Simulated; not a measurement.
Method: DFT PBE, scalar-relativistic, plane waves, PAW. All cells share a 420 eV cutoff and Γ-centred k meshes spaced at most about 0.3 Å⁻¹ (about 0.25 or finer for metals, 2π included). Spin is collinear in cells that carry moments; the others ran without spin or lost their moments.

All energies are static (0 K, no zero-point motion).

Question: Which of these relaxed structures of ZrBrCl3 is the lowest in energy?
A.
(no moments)
```
CELL_PARAMETERS angstrom
5.57380 3.21803 2.40797
-5.57380 3.21803 2.40797
0.00000 -6.43607 2.40797
ATOMIC_POSITIONS crystal
Zr 0.74046 0.74046 0.74046
Br 0.39688 0.39688 0.39688
Cl 0.07642 0.73550 0.73550
Cl 0.73550 0.73550 0.07642
Cl 0.73550 0.07642 0.73550
```

B.
(parallel moments up to 0.3 μB)
```
CELL_PARAMETERS angstrom
5.03727 0.00000 0.00000
0.00000 5.03727 0.00000
0.00000 0.00000 5.03727
ATOMIC_POSITIONS crystal
Zr 0.00000 0.00000 0.00000
Cl 0.50000 0.00000 0.00000
Cl 0.00000 0.50000 0.00000
Cl 0.00000 0.00000 0.50000
Br 0.50000 0.50000 0.50000
```

Answer: A. The other, B, lies 0.52 eV/atom higher. Forms: A R3m; B cubic perovskite type, Pm-3m. Counting Br or Cl atoms around Zr (for each partner element, those within 1.25 times its shortest distance or 1.15 times the sum of covalent radii, where it is the nearest in units of that sum or under 1.3): A has Zr 4; B has Zr 6. Both come from invented guesses.

No dispersion correction is applied, so the spacing and binding between layers, chains or molecules are poorly described (R3m), and this can change margins and order among such cells. The magnetic state reached may not be the lowest. Cells relaxed within their symmetry can be saddle points. Some candidate types were left out of the draw beforehand, so a known form may be missing.
